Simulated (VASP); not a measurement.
# Al2GaN3 (P-62m) in VASP: relaxation of cell and atoms with PBE

Aim: the relaxation of cell and atoms of Al2GaN3 with PBE.

Everything below comes from runs of VASP 6.6.1. Logs are shortened: lines on timing, memory, paths and dates and some standing lists are left out, and cuts for length are marked.

## Step 1: The crystal as given

It takes space group P-62m (No. 189, hexagonal). Conventional cell: a = 4.247 Å, b = 4.247 Å, c = 6.248 Å, α = 90.00°, β = 90.00°, γ = 120.00°. Around Al (site symmetry 3m) lie 1 Ga at 1.98 Å. Ga (site symmetry -62m) has 2 Al at 1.98 Å as nearest neighbours. Around N (site symmetry m2m) lie 4 N at 2.13 Å and 2 Al at 2.33 Å.

The cell was built by a generator and needn't be a form met in nature.

## Step 2: Relaxation of cell and atoms, PBE

The input, INCAR:

```
SYSTEM = Al2GaN3
PREC     = Normal         ! precision mode
ENCUT    = 520            ! plane-wave cutoff, eV
EDIFF    = 1E-4           ! SCF threshold, eV
ISMEAR   = 0              ! smearing method
SIGMA    = 0.15           ! smearing width, eV
LREAL    = .FALSE.        ! projectors in reciprocal space
LASPH    = .TRUE.         ! aspherical terms in the spheres
NELM     = 60             ! most SCF steps
ALGO     = Fast           ! electronic algorithm
ISIF     = 3              ! what is computed and relaxed
LWAVE    = .FALSE.        ! write WAVECAR
LCHARG   = .FALSE.        ! write CHGCAR
GGA      = PE             ! functional
IBRION   = 2              ! ionic algorithm
NSW      = 24             ! ionic steps
EDIFFG   = -0.08          ! ionic threshold
```

The input, KPOINTS:

```
regular mesh
0
G
  4 4 3
  0 0 0
```

The input, POSCAR:

```
Al2GaN3
1.0
    4.2473459700      0.0000000000      0.0000000000
   -2.1236729800      3.6783095100      0.0000000000
    0.0000000000      0.0000000000      6.2476407400
Al Ga N
2 1 3
Direct
    0.0000000000      0.0000000000      0.8172632400
    0.0000000000      0.0000000000      0.1827367600
    0.0000000000      0.0000000000      0.5000000000
    0.4783337000      0.0000000000      0.0000000000
    0.0000000000      0.4783337000      0.0000000000
    0.5216663000      0.5216663000      0.0000000000
```

Potentials or basis: VASP PAW PBE potentials, release 64 (Al, Ga_d, N).

Command:

```bash
$ cat potpaw_PBE.64/Al/POTCAR potpaw_PBE.64/Ga_d/POTCAR potpaw_PBE.64/N/POTCAR > POTCAR
$ mpirun -np 1 vasp_std > vasp.out
```

OUTCAR:

```text
SYSTEM = Al2GaN3
   PREC = Normal
   ENCUT = 520
   EDIFF = 1E-4
   ISMEAR = 0
   LREAL = .FALSE.
   LASPH = .TRUE.
   NELM = 60
   ISIF = 3
   GGA = PE
   IBRION = 2
   NSW = 24
   EDIFFG = -0.08

 ion  position               nearest neighbor table
   1  0.000  0.000  0.817-   3 1.98   2 2.28   5 2.33   4 2.33   6 2.33   5 2.49   4 2.49   6 2.49

   2  0.000  0.000  0.183-   3 1.98   1 2.28   5 2.33   4 2.33   6 2.33   5 2.49   4 2.49   6 2.49

   3  0.000  0.000  0.500-   1 1.98   2 1.98
   4  0.478  0.000  0.000-   1 2.33   2 2.33   1 2.49   2 2.49
   5  0.000  0.478  0.000-   1 2.33   2 2.33   1 2.49   2 2.49
   6  0.522  0.522  0.000-   1 2.33   2 2.33   1 2.49   2 2.49

  LATTYP: Found a hexagonal cell.
 ALAT       =     4.2473459700
 C/A-ratio  =     1.4709516917

  Lattice vectors:

 A1 = (   4.2473459700,   0.0000000000,   0.0000000000)
 A2 = (  -2.1236729800,   3.6783095100,   0.0000000000)
 A3 = (   0.0000000000,   0.0000000000,   6.2476407400)

Analysis of symmetry for initial positions (statically):
=====================================================================
 Subroutine PRICEL returns:
 Original cell was already a primitive cell.

 Routine SETGRP: Setting up the symmetry group for a
 hexagonal supercell.

 Subroutine GETGRP returns: Found 12 space group operations
 (whereof 12 operations were pure point group operations)
 out of a pool of 24 trial point group operations.

The static configuration has the point symmetry D_3h.

Analysis of symmetry for dynamics (positions and initial velocities):
=====================================================================
 Subroutine PRICEL returns:
 Original cell was already a primitive cell.

 Routine SETGRP: Setting up the symmetry group for a
 hexagonal supercell.

 Subroutine GETGRP returns: Found 12 space group operations
 (whereof 12 operations were pure point group operations)
 out of a pool of 24 trial point group operations.

The dynamic configuration has the point symmetry D_3h.

 Subroutine INISYM returns: Found 12 space group operations
 (whereof 12 operations are pure point group operations),
 and found     1 'primitive' translations

----------------------------------------------------------------------------------------

                                     Primitive cell

  volume of cell :      97.6072

  direct lattice vectors                    reciprocal lattice vectors
     4.247345970  0.000000000  0.000000000     0.235441145  0.135932008  0.000000000
    -2.123672980  3.678309510  0.000000000     0.000000000  0.271864017  0.000000000
     0.000000000  0.000000000  6.247640740     0.000000000  0.000000000  0.160060420

  length of vectors
     4.247345970  4.247345969  6.247640740     0.271864017  0.271864017  0.160060420

  position of ions in fractional coordinates (direct lattice)
     0.000000000  0.000000000  0.817263240
     0.000000000  0.000000000  0.182736760
     0.000000000  0.000000000  0.500000000
     0.478333700  0.000000000  0.000000000
     0.000000000  0.478333700  0.000000000
     0.521666300  0.521666300  0.000000000

  ion indices of the primitive-cell ions
   primitive index   ion index
                 1           1
                 2           2
                 3           3
                 4           4
                 5           5
                 6           6

----------------------------------------------------------------------------------------

 KPOINTS: regular mesh

Automatic generation of k-mesh.
 Grid dimensions read from file:
 generate k-points for:    4    4    3

 Generating k-lattice:

  Cartesian coordinates                     Fractional coordinates (reciprocal lattice)
     0.058860286  0.033983002  0.000000000     0.250000000  0.000000000  0.000000000
     0.000000000  0.067966004  0.000000000     0.000000000  0.250000000  0.000000000
     0.000000000  0.000000000  0.053353473     0.000000000  0.000000000  0.333333333

  Length of vectors
     0.067966004  0.067966004  0.053353473

  Shift w.r.t. Gamma in fractional coordinates (k-lattice)
     0.000000000  0.000000000  0.000000000

 Subroutine IBZKPT returns following result:
 ===========================================

 Found      8 irreducible k-points:

 Following reciprocal coordinates:
            Coordinates               Weight
  0.000000  0.000000  0.000000      1.000000
  0.250000  0.000000  0.000000      6.000000
  0.500000  0.000000  0.000000      3.000000
  0.250000  0.250000  0.000000      6.000000
  0.000000  0.000000  0.333333      2.000000
  0.250000  0.000000  0.333333     12.000000
  0.500000  0.000000  0.333333      6.000000
  0.250000  0.250000  0.333333     12.000000
   k-points           NKPTS =      8   k-points in BZ     NKDIM =      8   number of bands    NBANDS=     21
   number of dos      NEDOS =    301   number of ions     NIONS =      6
   total plane-waves  NPLWV =  20736
   dimension x,y,z NGX =    24 NGY =   24 NGZ =   36
   dimension x,y,z NGXF=    48 NGYF=   48 NGZF=   72
   ions per type =               2   1   3
   NGX,Y,Z   is equivalent  to a cutoff of   9.39,  9.39,  9.58 a.u.
   NGXF,Y,Z  is equivalent  to a cutoff of  18.79, 18.79, 19.16 a.u.
 SYSTEM =  Al2GaN3
   PREC   = normal    normal or accurate (medium, high low for compatibility)
   ISTART =      0    job   : 0-new  1-cont  2-samecut
   ICHARG =      2    charge: 1-file 2-atom 10-const
   ISPIN  =      1    spin polarized calculation?
   LNONCOLLINEAR =      F non collinear calculations
   LSORBIT =      F    spin-orbit coupling
   LASPH  =      T    aspherical Exc in radial PAW
   ENCUT  =  520.0 eV  38.22 Ry    6.18 a.u.   7.90  7.90 11.62*2*pi/ulx,y,z
   NELM   =     60;   NELMIN=  2; NELMDL= -5     # of ELM steps
   EDIFF  = 0.1E-03   stopping-criterion for ELM
   LREAL  =      F    real-space projection
   EDIFFG = -.8E-01   stopping-criterion for IOM
   NSW    =     24    number of steps for IOM
   IBRION =      2    ionic relax: 0-MD 1-quasi-New 2-CG
   NFREE  =      1    steps in history (QN), initial steepest desc. (CG)
   ISIF   =      3    stress and relaxation
   ISYM   =      2    0-nonsym 1-usesym 2-fastsym
   POTIM  = 0.5000    time-step for ionic-motion
   TEBEG  =    0.0;   TEEND  =   0.0 temperature during run
   PSTRESS=    0.0 pullay stress
   NELECT =      34.0000    total number of electrons
   NUPDOWN=      -1.0000    fix difference up-down
   EMIN   =  10.00;   EMAX   =-10.00  energy-range for DOS
   EFERMI =   0.00;   METHOD = LEGACY
   ISMEAR =     0;   SIGMA  =   0.15  broadening in eV -4-tet -1-fermi 0-gaus
   EFERMI_NEDOS =   21; number of points for ismear=-14 and -15
   IALGO  =     68    algorithm
   IMIX   =      4    mixing-type and parameters
     AMIX     =   0.40;   BMIX     =  1.00
     AMIX_MAG =   1.60;   BMIX_MAG =  1.00
  volume/ion in A,a.u.               =      16.27       109.78
  Fermi-wavevector in a.u.,A,eV,Ry     =   1.151880  2.176737 18.052577  1.326827
  Thomas-Fermi vector in A             =   2.288535
   LORBIT       =      0    0 simple, 1 ext, 2 COOP (PROOUT), +10 PAW based schemes
   GGA     = PE    functional components
   LHFCALC =     F    Hartree Fock is set to
   AEXX    =    0.0000 exact exchange contribution
   IVDW    =     0    specifies the selected vdW correction
   LEPSILON=     F    determine dielectric tensor
   LRPA    =     F    only Hartree local field effects (RPA)
 conjugate gradient relaxation of ions
 non-spin polarized calculation
 RMM-DIIS sequential band-by-band and
 Gauss-broadening in eV      SIGMA  =   0.15
  energy-cutoff  :      520.00
  volume of cell :       97.61
 maximum number of plane-waves:      2642
   NGX = 15   NGY = 15   NGZ = 23

--------------------------------------- Ionic step        1  -------------------------------------------

 number of electron      34.0000021 magnetization

 Free energy of the ion-electron system (eV)
  ---------------------------------------------------
  ext. energy  EPLUGINS =         0.00000000
  ---------------------------------------------------
  free energy    TOTEN  =       -22.77060134 eV

  energy without entropy =      -22.73865634  energy(sigma->0) =      -22.75462884

------------------------ aborting loop because EDIFF is reached ----------------------------------------

  FORCE on cell =-STRESS in cart. coord.  units (eV):
  Direction    XX          YY          ZZ          XY          YZ          ZX
  --------------------------------------------------------------------------------------
  -------------------------------------------------------------------------------------
  Total      -10.6201935    -10.6201935     36.2056870     -0.0000000     -0.0000000      0.0000000
  in kB     -174.3255548   -174.3255550    594.2995733     -0.0000002     -0.0000000      0.0000000
  external PRESSURE =      81.8828212 kB  Pullay stress =       0.0000000 kB
[... 101 lines left out ...]
  FREE ENERGIE OF THE ION-ELECTRON SYSTEM (eV)
  ---------------------------------------------------
  free  energy   TOTEN  =       -26.6290515267 eV

  energy  without entropy=      -26.5942449908  energy(sigma->0) =      -26.61164826

 E-fermi :   3.8295     XC(G=0):  -9.3210

 val. band max:        3.7640932741   @ k =   0.2500   0.2500   0.3333
 cond. band min:       3.9070760459   @ k =   0.2500   0.2500   0.0000
 fundamental gap:      0.1429827718
 Fermi energy:         3.8294596578

 k-point     1 :       0.0000    0.0000    0.0000
  band No.  band energies     occupation
      1     -15.1667      2.00000
      2     -10.9562      2.00000
      3     -10.9561      2.00000
      4     -10.8605      2.00000
      5     -10.8395      2.00000
      6     -10.8394      2.00000
[... 181 lines left out ...]
     20       6.6302      0.00000
     21       7.4970      0.00000

 E-fermi :   6.4040     XC(G=0): -10.3520

 val. band max:        6.3964618135   @ k =   0.2500   0.2500   0.0000
 cond. band min:       6.6429047574   @ k =   0.2500   0.2500   0.3333
 fundamental gap:      0.2464429439
 Fermi energy:         6.4040089342

 k-point     1 :       0.0000    0.0000    0.0000
  band No.  band energies     occupation
      1     -15.1801      2.00000
      2      -9.1496      2.00000
      3      -9.0904      2.00000
      4      -9.0904      2.00000
      5      -9.0208      2.00000
      6      -9.0208      2.00000
[... 181 lines left out ...]
     20       8.9977      0.00000
     21       9.3209      0.00000

[... ionic steps 4 to 12 ...]

--------------------------------------- Ionic step       13  -------------------------------------------

 number of electron      33.9999984 magnetization

------------------------ aborting loop because EDIFF is reached ----------------------------------------
[... 75 lines left out ...]
--------------------------------------- Ionic step       15  -------------------------------------------

 number of electron      33.9999970 magnetization

 Free energy of the ion-electron system (eV)
  ---------------------------------------------------
  ext. energy  EPLUGINS =         0.00000000
  ---------------------------------------------------
  free energy    TOTEN  =       -29.62287279 eV

  energy without entropy =      -29.61855827  energy(sigma->0) =      -29.62071553

 E-fermi :   4.1831     XC(G=0):  -9.5448

 val. band max:        3.9575517825   @ k =   0.2500   0.2500   0.3333
 cond. band min:       4.3908246374   @ k =   0.5000   0.0000   0.0000
 fundamental gap:      0.4332728549
 Fermi energy:         4.1831237609

 k-point     1 :       0.0000    0.0000    0.0000
  band No.  band energies     occupation
      1     -14.5784      2.00000
      2     -10.5547      2.00000
      3     -10.5547      2.00000
      4     -10.5075      2.00000
      5     -10.4493      2.00000
      6     -10.4493      2.00000
[... 214 lines left out ...]
  FREE ENERGIE OF THE ION-ELECTRON SYSTEM (eV)
  ---------------------------------------------------
  free  energy   TOTEN  =       -29.6228727914 eV

  energy  without entropy=      -29.6185582733  energy(sigma->0) =      -29.62071553

 reached required accuracy - stopping structural energy minimisation
```

It took 81 s on 1 thread of Intel Xeon Platinum 8488C (Sapphire Rapids), shared host; peak memory 0.16 GiB.

What came out:

* Free energy: -29.6229 eV
* Relaxed volume: 15.49 Å³/atom
* Relaxed cell: a = 3.801 Å, b = 3.801 Å, c = 7.425 Å, α = 90.00°, β = 90.00°, γ = 120.00°
* Space group after relaxing (to 0.05 Å): P-62m (No. 189)
* Energy gained by relaxing: 1142.0 meV/atom
* Ionic steps: 15
* Pressure after relaxing: -0.3 GPa
* Largest force after relaxing: 0.053 eV/Å
* Band gap on the k mesh: 0.43 eV, indirect (least direct gap 0.75 eV)

Forces on the atoms (eV/Å):
```
Al   0.000  0.000  0.053
Al   0.000  0.000 -0.053
Ga   0.000  0.000  0.000
N    0.006  0.000  0.000
N   -0.003  0.005  0.000
N   -0.003 -0.005  0.000
```

Step by step:
| step | energy change (eV) | largest force (eV/Å) | pressure (GPa) | volume (Å³) |
| --- | --- | --- | --- | --- |
| 1 | 0.0000 | 6.3552 | 8.19 | 97.61 |
| 2 | -3.4071 | 4.3535 | -0.71 | 105.42 |
| 3 | -3.8585 | 3.1948 | -3.74 | 103.19 |
| 4 | -3.8616 | 3.4584 | -3.49 | 103.61 |
| 5 | -4.7866 | 2.6798 | -5.16 | 99.66 |
| 6 | -4.8142 | 2.9034 | -5.37 | 99.09 |
| 7 | -6.2902 | 2.3794 | -2.37 | 92.59 |
| 8 | -2.4259 | 6.1413 | 43.17 | 77.00 |
| 9 | -6.5288 | 0.5373 | 3.36 | 88.48 |
| 10 | -6.7998 | 0.8175 | 3.74 | 90.41 |
| 11 | -6.8025 | 0.6994 | 3.69 | 90.26 |
| 12 | -6.8385 | 0.5727 | -1.40 | 93.75 |
| 13 | -6.8511 | 0.1628 | 0.34 | 92.55 |
| 14 | -6.8510 | 0.1811 | 0.25 | 92.59 |
| 15 | -6.8523 | 0.0528 | -0.30 | 92.92 |

Final structure:
```xyz
6
Lattice="3.8013 0.0000 0.0000 -1.9007 3.2920 0.0000 0.0000 0.0000 7.4250" Properties=species:S:1:pos:R:3 pbc="T T T"
Al    0.0000    0.0000    6.1471
Al    0.0000    0.0000    1.2778
Ga    0.0000    0.0000    3.7125
N     1.4560    0.0000    0.0000
N    -0.7280    1.2609    0.0000
N     1.1727    2.0311    0.0000
```

Caveat: the k mesh is coarse (spacing up to 0.43 Å⁻¹), so the values aren't converged; an odd mesh through Γ misses points on the zone boundary, where band edges often lie; the relaxation stopped at a loose force limit of 0.08 eV/Å, so its end isn't a converged minimum.
